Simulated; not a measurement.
A single layer of ZrSe$_{2}$ after relaxation (a trial structure of the 1H type):

```
Zr Se
1.0
     3.66422    0.00000    0.00000
    -1.83211    3.17331    0.00000
     0.00000    0.00000   32.00000
Zr Se
1 2
Direct
  0.00000 0.00000 0.50000
  0.33333 0.66667 0.55291
  0.33333 0.66667 0.44709
```

Method: DFT PBE+D3(BJ), scalar-relativistic, plane waves, PAW. Plane waves to 420 eV, a k mesh through Γ of 9×9×1 on the computed 3-atom cell and Gaussian smearing (0.02 eV); no spin polarisation. The sheet is isolated along c (Coulomb cut-off).

```yaml
Band_gap_on_the_sampled_k_points: 0.78 eV
Least_direct_gap: 1.11 eV
Ionisation_potential_from_the_Kohn-Sham_band_edge: 6.29 eV
Electron_affinity_from_the_Kohn-Sham_band_edge: 5.51 eV
Bader_charges_e: Zr1 1.82, Se2 -0.91, Se3 -0.91
```

Cost: the PBE+D3(BJ) single point behind this (3 atoms in its input) took 75 s of wall time on one thread (processor not recorded). The program was a development build.
